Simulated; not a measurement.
Molecular dynamics on a 2×2×2 supercell (16 atoms) of ScAs (rocksalt), relaxed with r2SCAN. Forces come from PBEsol: a Langevin thermostat at fixed volume, 300 K, steps of 1.5 fs. Classical nuclei, no spin polarisation; a few dozen steps show the first response, not equilibrium.

```yaml
crystal:
  lattice:
    - [0.0, 5.4742866868, 5.4742866868]
    - [5.4742866868, 0.0, 5.4742866868]
    - [5.4742866868, 5.4742866868, 0.0]
  atoms:
    - { symbol: Sc, position: [0.0, 0.0, 0.0] }
    - { symbol: As, position: [0.25, 0.25, 0.25] }
    - { symbol: Sc, position: [0.0, 0.0, 0.5] }
    - { symbol: As, position: [0.25, 0.25, 0.75] }
    - { symbol: Sc, position: [0.0, 0.5, 0.0] }
    - { symbol: As, position: [0.25, 0.75, 0.25] }
    - { symbol: Sc, position: [0.0, 0.5, 0.5] }
    - { symbol: As, position: [0.25, 0.75, 0.75] }
    - { symbol: Sc, position: [0.5, 0.0, 0.0] }
    - { symbol: As, position: [0.75, 0.25, 0.25] }
    - { symbol: Sc, position: [0.5, 0.0, 0.5] }
    - { symbol: As, position: [0.75, 0.25, 0.75] }
    - { symbol: Sc, position: [0.5, 0.5, 0.0] }
    - { symbol: As, position: [0.75, 0.75, 0.25] }
    - { symbol: Sc, position: [0.5, 0.5, 0.5] }
    - { symbol: As, position: [0.75, 0.75, 0.75] }
kpoints:
  mp_grid: { grid: [2, 2, 2] }
hamiltonian:
  xc: pbesol
scf:
  occupations: { method: fermi_dirac, width: 0.026 }
md:
  ensemble: nvt_langevin
  temperature: 300
  timestep: 1.5
  n_steps: 30
  initial_velocities: maxwell_boltzmann
  seed: 1033
```

Run as `dft run input.yaml --threads 4 --pin off --max-ram 3686MiB --backend cpu --events-out ev --progress --plain --runs-dir out`. Wall time 2.2 min on 4 threads of Arm Neoverse V1, on a shared host; peak host memory 1.4 GiB.

```csv
step,t (fs),T (K),free energy F from step 0 (meV/atom),kinetic energy (meV/atom),largest force (eV/Å)
0,0,281,0.0,36.4,0.00
1,1.5,314,0.1,40.7,0.06
2,3,328,0.4,42.3,0.12
3,4.5,307,1.0,39.7,0.18
4,6,317,1.7,41.0,0.24
5,7.5,312,2.6,40.3,0.30
6,9,300,3.7,38.8,0.36
7,10.5,296,5.0,38.2,0.42
8,12,285,6.4,36.9,0.47
9,13.5,257,8.0,33.3,0.53
10,15,231,9.6,29.9,0.58
11,16.5,213,11.2,27.5,0.63
12,18,196,12.7,25.4,0.69
13,19.5,188,14.3,24.3,0.73
14,21,179,15.8,23.1,0.77
15,22.5,172,17.2,22.2,0.81
16,24,154,18.6,19.9,0.84
17,25.5,149,19.9,19.2,0.86
18,27,140,21.1,18.1,0.88
19,28.5,150,22.2,19.4,0.89
20,30,149,23.2,19.2,0.90
21,31.5,146,24.2,18.8,0.90
22,33,125,24.9,16.1,0.89
23,34.5,130,25.7,16.8,0.89
24,36,108,26.4,13.9,0.88
25,37.5,104,27.1,13.4,0.87
26,39,107,27.5,13.9,0.87
27,40.5,112,27.8,14.4,0.87
28,42,107,28.0,13.8,0.86
29,43.5,123,27.9,15.9,0.86
30,45,126,27.7,16.3,0.85
```

The temperature starts at 281 K, is lowest at step 25 (104 K, 37.5 fs) and ends at 126 K. The thermostat hasn't had time to restore it. The atoms start on their lattice sites with kinetic energy alone, so much of it first passes into potential energy. By the last step the atoms have moved 0.10 Å in the root mean square, the drift of the whole cell taken out, 0.14 Å at most.

Positions (Å) and forces (eV/Å) at step 30:
```
Sc   0.048  -0.061   0.013    -0.518  -0.132   0.393
As   2.795   2.723   2.789    -0.325   0.101  -0.315
Sc   2.654   2.706   0.036     0.445   0.235  -0.141
As   5.545   5.504   2.825    -0.685  -0.196  -0.334
Sc   2.724  -0.020   2.612    -0.018  -0.058   0.848
As   5.439   2.598   5.482    -0.005   0.785   0.153
Sc   5.485   2.759   2.809    -0.048   0.035  -0.334
As   8.194   5.517   5.432     0.347  -0.464   0.208
Sc   0.025   2.802   2.748    -0.120  -0.516   0.009
As   2.698   5.482   5.495     0.492  -0.040  -0.571
Sc   2.663   5.452   2.695     0.476  -0.079   0.134
As   5.464   8.144   5.447    -0.408   0.175   0.321
Sc   2.637   2.765   5.535     0.485  -0.217  -0.442
As   5.396   5.470   8.307     0.456   0.092  -0.563
Sc   5.579   5.428   5.528    -0.625  -0.049  -0.148
As   8.217   8.138   8.143     0.052   0.329   0.782
```
